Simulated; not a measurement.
**Structure relaxation of ZnW₃**

These are results of an electronic-structure code, DFT PBE, scalar-relativistic, plane waves, PAW, not measurements. Cutoff 420 eV, Γ-centred k mesh, Gaussian smearing, no spin polarisation in the final step.

The start puts ZnW₃ on the BiF3 (D0_3) structure type (Fm-3m, No. 225), with Zn in place of Bi, W in place of F, at a guessed volume.

```
Zn W
1.0
     0.00000    3.28599    3.28599
     3.28599    0.00000    3.28599
     3.28599    3.28599    0.00000
Zn W
1 3
Direct
  0.00000 0.00000 0.00000
  0.50000 0.50000 0.50000
  0.25000 0.25000 0.25000
  0.75000 0.75000 0.75000
```

Steps on the 4×4×4 mesh (4 atoms). 5 of 5 steps are shown, and the free energy counts from the last. Trial steps that were taken back and renewals of the plane-wave basis can be among the rows.

| step | ΔF (meV/atom) | V (Å³/atom) | P (GPa) |
| --- | --- | --- | --- |
| 1 | 165.2 | 17.74 | -23.05 |
| 2 | 7.6 | 15.27 | 6.89 |
| 3 | -0.4 | 15.78 | -1.40 |
| 4 | -0.9 | 15.69 | -0.02 |
| 5 | 0.0 | 15.69 | -0.03 |

A final relaxation ran on a 12×12×12 mesh. The relaxed crystal, Fm-3m (No. 225):

Space group Fm-3m (No. 225). a = 6.307 Å, b = 6.307 Å, c = 6.307 Å, α = 90.00°, β = 90.00°, γ = 90.00°
```json
{"atom": "Zn", "site": "4a", "symmetry": "m-3m", "x": "0.0000", "y": "0.0000", "z": "0.0000"}
{"atom": "W", "site": "4b", "symmetry": "m-3m", "x": "0.5000", "y": "0.0000", "z": "0.0000"}
{"atom": "W", "site": "8c", "symmetry": "-43m", "x": "0.2500", "y": "0.7500", "z": "0.7500"}
```

```json
{"Volume per atom": "15.68 Å³", "Density": "16.33 g/cm³", "Energy over the elements": "0.40 eV/atom", "Gap on the 12×12×12 mesh": "0 eV (a metal)"}
```

The zero of energy is the elements' standard structures at the same level; no fitted shifts are applied.

The final run used a 12×12×12 mesh on its 4-atom cell and 0.10 eV smearing. For metals, differences of a few meV/atom aren't resolved. Spin–orbit coupling is left out.

Symmetry constrained the relaxation, so the result can be a saddle point.

Cost: 4 runs of about 0.87 core-minutes in all, on Arm Neoverse V1 (shared hosts).